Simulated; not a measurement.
This HfIn4SiO6 structure is the end of a relaxation. The cell was found from a structure generator's guess, not taken from experiment.

Computed with an electronic-structure code, DFT PBE, scalar-relativistic, plane waves, PAW. Cutoff 420 eV, Γ-centred mesh, Gaussian smearing, no spin polarisation.

```
CELL_PARAMETERS angstrom
3.23032 -5.57768 0.00000
3.23032 5.57768 0.00000
-1.53896 0.00000 6.30872
ATOMIC_POSITIONS crystal
Hf 0.10178 0.10178 0.00912
In 0.79222 0.48204 0.00818
In 0.48204 0.79222 0.00818
In 0.54472 0.21983 0.48398
In 0.21983 0.54472 0.48398
Si 0.85433 0.85433 0.44523
O 0.83500 0.58822 0.38104
O 0.58822 0.83500 0.38104
O 0.02899 0.02899 0.29500
O 0.97920 0.97920 0.69555
O 0.42852 0.14514 0.07435
O 0.14514 0.42852 0.07435
```

The zero of energy is the elements' standard structures at the same level (O₂ as a molecule); no fitted shifts are applied.

(1) Find its symmetry and describe it.

(2) How far does it lie from the elements in energy?

(3) Is it a metal?

Answers

(1) Cm (No. 8). Conventional cell: a = 6.461 Å, b = 11.155 Å, c = 6.494 Å, β = 103.7°. Around Hf lie 4 O at 1.97–2.02 Å, 4 In at 3.46–3.66 Å and 2 Si at 3.57–3.63 Å; around In on its first site lie 3 O at 2.38–2.46 Å, 1 O at 3.26 Å, 1 Si at 3.34 Å, 2 In at 3.41–3.46 Å and 1 Hf at 3.46 Å; Si is surrounded by 4 O at 1.63–1.66 Å; O on a site of symmetry 1 has 1 Si at 1.65 Å, 2 In at 2.38–2.42 Å, 3 O at 2.64–2.75 Å and 1 In at 2.65 Å; 4 more sites not described.

(2) −1.782 eV/atom.

(3) No, the gap on the 8×8×6 mesh is 0.56 eV.

The last run used an 8×8×6 mesh (in the run's order of axes) for its 12-atom cell and Gaussian smearing of 0.02 eV. These runs have no spin–orbit coupling, which can matter for Hf. Kohn–Sham gaps at this level usually fall short of measured ones. A later test with randomly moved atoms led to a structure 36 meV/atom lower, so this end is a saddle point or a shallow minimum. Another cell of the same search, in P1, lies 36 meV/atom lower, so this cell isn't the stable form at this level.

Wall time of the runs with 12 atoms in the input, where recorded: PBE single point, 5.9 s on 5 threads; PBE cell relaxation (2 runs), 64 s to 3.9 min each on 3 to 5 threads. They ran on Intel Xeon Platinum 8488C (Sapphire Rapids). Launch command of the longest: `dft run input.yaml --threads 3 --pin off --max-ram 10752MiB --backend cpu --events-out ev --progress --plain --runs-dir out`. This isn't a like-for-like benchmark. The hosts were shared, and the program was a development build.
